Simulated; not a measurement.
Below is a relaxed structure of Cd₂HgO₃. The cell was found from a structure generator's guess, not taken from experiment.

The calculation used DFT PBE, scalar-relativistic, plane waves, PAW. Cutoff 420 eV, Γ-centred mesh, Gaussian smearing, no spin polarisation.

```
Cd Hg O
1.0
     7.82296   -1.68509    0.00000
     7.82296    1.68509    0.00000
    -1.44011    0.00000    6.55600
Cd Hg O
4 2 6
Direct
  0.82575 0.83235 0.66458
  0.83235 0.82575 0.16458
  0.17425 0.16765 0.33542
  0.16765 0.17425 0.83542
  0.50000 0.50000 0.50000
  0.50000 0.50000 0.00000
  0.11566 0.88434 0.25000
  0.88434 0.11566 0.75000
  0.67472 0.67215 0.58669
  0.67215 0.67472 0.08669
  0.32528 0.32785 0.41331
  0.32785 0.32528 0.91331
```

Energies over the elements count from the elements' standard structures at the same level (O₂ as a molecule), with no fitted energy shifts. The references include crystalline Hg.

(1) What space group does it have?

(2) How far does it lie from the elements in energy?

(3) Is it a metal?

Answers

(1) C2/c (No. 15), with Cd and Hg ordered on rock salt sites. Conventional cell: a = 15.646 Å, b = 3.370 Å, c = 6.712 Å, β = 102.4°. Around Cd lie 5 O at 2.37–2.39 Å and 1 O at 2.64 Å; Hg has 2 O at 2.12 Å and 4 O at 2.65–2.67 Å; O on a site of symmetry 2 is surrounded by 2 Hg at 2.12 Å, 2 Cd at 2.64 Å and 2 Hg at 2.67 Å; around O on a site of symmetry 1 lie 5 Cd at 2.37–2.39 Å and 1 Hg at 2.65 Å.

(2) −0.722 eV/atom. A negative formation energy is needed for stability but isn't enough: competing phases decide.

(3) No, the gap on the 12×12×6 mesh is 0.31 eV.

The last run used a 12×12×6 mesh (in the run's order of axes) for its 12-atom cell and Gaussian smearing of 0.02 eV. These runs have no spin–orbit coupling, which can matter for Hg. Kohn–Sham gaps at this level usually fall short of measured ones. The missing spin–orbit coupling can work the other way here. Small gaps are read on the mesh alone, and bands can cross between its points. This cell was reached by moving the atoms of another relaxed cell at random and relaxing again, last within the group found; it had no such test of its own.

Wall-clock times with 12 atoms in the input, where recorded: PBE single point, 11 s; PBE cell relaxation, 3.8 min. They ran on 4 threads of Arm Neoverse V2. Launch command: `dft run input.yaml --threads 4 --pin off --max-ram 8192MiB --backend cpu --events-out ev --progress --plain --runs-dir out`. This isn't a like-for-like benchmark. The hosts were shared, and the program was a development build.
